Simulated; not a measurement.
These are results of DFT PBE, scalar-relativistic, plane waves, PAW, not measurements. All cells share a 420 eV cutoff and Γ-centred k meshes spaced at most about 0.3 Å⁻¹ (about 0.25 or finer for metals, 2π included). Spin is collinear in cells that carry moments; the others ran without spin or lost their moments.

These are static total energies at zero pressure.

Question: Order these relaxed structures of ScGa₃Te by energy, lowest first, with the energy over the lowest of them.
A.
(no moments)
```
Sc Ga Te
1.0
     5.34914    0.00000    0.00000
     0.00000    5.34914    0.00000
     0.00000    0.00000    5.34914
Sc Ga Te
1 3 1
Direct
  0.50000 0.50000 0.50000
  0.50000 0.00000 0.00000
  0.00000 0.50000 0.00000
  0.00000 0.00000 0.50000
  0.00000 0.00000 0.00000
```

B.
(no moments)
```
Sc Ga Te
1.0
     4.70128    0.00000    0.00000
    -2.35064    4.07143    0.00000
     0.00000    0.00000    6.35994
Sc Ga Te
1 3 1
Direct
  0.00000 0.00000 0.50000
  0.66667 0.33333 0.73977
  0.66667 0.33333 0.26023
  0.33333 0.66667 0.50000
  0.33333 0.66667 0.00000
```

C.
(no moments)
```
Sc Ga Te
1.0
     5.65458    0.00000    0.00000
    -2.82729    4.89701    0.00000
     0.00000    0.00000    5.49769
Sc Ga Te
1 3 1
Direct
  0.00000 0.00000 0.50000
  0.50000 0.00000 0.50000
  0.00000 0.50000 0.50000
  0.50000 0.50000 0.50000
  0.00000 0.00000 0.00000
```

D.
(parallel moments up to 0.5 μB)
```
Sc Ga Te
1.0
     5.34061    0.00000    0.00000
     0.00000    5.34061    0.00000
     0.00000    0.00000    5.34061
Sc Ga Te
1 3 1
Direct
  0.50000 0.50000 0.50000
  0.00000 0.50000 0.50000
  0.50000 0.00000 0.50000
  0.50000 0.50000 0.00000
  0.00000 0.00000 0.00000
```

Answer: C (0 meV/atom), B (182 meV/atom), D (604 meV/atom), A (851 meV/atom). Forms: C P6/mmm; B P-6m2; D antiperovskite type, Pm-3m; A antiperovskite type, Pm-3m. Counting Ga or Sc atoms around Te (for each partner element, those within 1.25 times its shortest distance or 1.15 times the sum of covalent radii, where it is the nearest in units of that sum or under 1.3; the shortest distance is added where it is long for a bond): C has Te 2; B has Te 8 from 3.2 Å; D has Te 12 from 3.8 Å; A has Te 6. All come from invented guesses.

These runs have no spin–orbit coupling, which can matter for Te. Another magnetic order may lie lower. Cells relaxed within their symmetry can be saddle points. Some candidate types were left out of the draw beforehand, so a known form may be missing.
